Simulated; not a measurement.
System: Cs$_{2}$LiCeCl$_{6}$ (parent space group No. 225, strained and rattled), 10 atoms in the cell.

```
CELL_PARAMETERS angstrom
-0.02147 5.45309 5.51253
5.33357 0.06957 5.42149
5.37266 5.40115 0.03048
ATOMIC_POSITIONS crystal
Cs 0.83655 0.97055 0.64600
Cs 0.32842 0.46214 0.17008
Li 0.58406 0.71146 0.40546
Ce 0.07054 0.20722 0.91512
Cl 0.82419 0.48618 0.15735
Cl 0.35006 0.46890 0.64051
Cl 0.35317 0.95091 0.64983
Cl 0.32961 0.96378 0.16361
Cl 0.82518 0.47168 0.64164
Cl 0.84447 0.96553 0.15146
```

The calculation used PBE, plane waves, PAW datasets (generated soft set 1).

Cutoff 420 eV; k-mesh 2×2×2 Γ-centred; Fermi–Dirac smearing of 0.15 eV; no spin polarisation; no spin–orbit coupling.

As given, the pressure is 0.20 GPa.

```json
{"atom": "Cs1", "Fx (eV/Å)": "0.038", "Fy (eV/Å)": "0.015", "Fz (eV/Å)": "-0.048"}
{"atom": "Cs2", "Fx (eV/Å)": "-0.059", "Fy (eV/Å)": "-0.027", "Fz (eV/Å)": "0.016"}
{"atom": "Li3", "Fx (eV/Å)": "0.029", "Fy (eV/Å)": "0.008", "Fz (eV/Å)": "-0.202"}
{"atom": "Ce4", "Fx (eV/Å)": "-0.065", "Fy (eV/Å)": "-0.117", "Fz (eV/Å)": "1.821"}
{"atom": "Cl5", "Fx (eV/Å)": "-0.279", "Fy (eV/Å)": "-0.033", "Fz (eV/Å)": "0.005"}
{"atom": "Cl6", "Fx (eV/Å)": "0.052", "Fy (eV/Å)": "-0.045", "Fz (eV/Å)": "-0.482"}
{"atom": "Cl7", "Fx (eV/Å)": "0.236", "Fy (eV/Å)": "-0.077", "Fz (eV/Å)": "-0.009"}
{"atom": "Cl8", "Fx (eV/Å)": "0.029", "Fy (eV/Å)": "0.029", "Fz (eV/Å)": "0.044"}
{"atom": "Cl9", "Fx (eV/Å)": "-0.002", "Fy (eV/Å)": "0.290", "Fz (eV/Å)": "0.035"}
{"atom": "Cl10", "Fx (eV/Å)": "0.022", "Fy (eV/Å)": "-0.044", "Fz (eV/Å)": "-1.179"}
```

Question: The cell is scaled to 98 % of its volume at fixed fractional coordinates. What happens?

Answer: The pressure rises by 0.56 GPa to 0.76 GPa, a clamped-ion bulk modulus of about 28 GPa at this volume, and the free energy changes by +1.9 meV/atom.

```json
{"atom": "Cs1", "Fx (eV/Å)": "0.040", "Fy (eV/Å)": "0.019", "Fz (eV/Å)": "-0.051"}
{"atom": "Cs2", "Fx (eV/Å)": "-0.067", "Fy (eV/Å)": "-0.030", "Fz (eV/Å)": "0.018"}
{"atom": "Li3", "Fx (eV/Å)": "0.033", "Fy (eV/Å)": "0.003", "Fz (eV/Å)": "-0.195"}
{"atom": "Ce4", "Fx (eV/Å)": "-0.063", "Fy (eV/Å)": "-0.141", "Fz (eV/Å)": "1.948"}
{"atom": "Cl5", "Fx (eV/Å)": "-0.206", "Fy (eV/Å)": "-0.035", "Fz (eV/Å)": "0.012"}
{"atom": "Cl6", "Fx (eV/Å)": "0.055", "Fy (eV/Å)": "-0.042", "Fz (eV/Å)": "-0.439"}
{"atom": "Cl7", "Fx (eV/Å)": "0.159", "Fy (eV/Å)": "-0.075", "Fz (eV/Å)": "-0.005"}
{"atom": "Cl8", "Fx (eV/Å)": "0.030", "Fy (eV/Å)": "0.135", "Fz (eV/Å)": "0.054"}
{"atom": "Cl9", "Fx (eV/Å)": "-0.001", "Fy (eV/Å)": "0.213", "Fz (eV/Å)": "0.038"}
{"atom": "Cl10", "Fx (eV/Å)": "0.021", "Fy (eV/Å)": "-0.047", "Fz (eV/Å)": "-1.380"}
```

The stress includes the program's correction for the finite plane-wave basis.

The k-mesh is coarse, so these values belong to this mesh and can lie far from the converged ones. The open f shell is treated without spin here, so this is a model state and not the ground state.
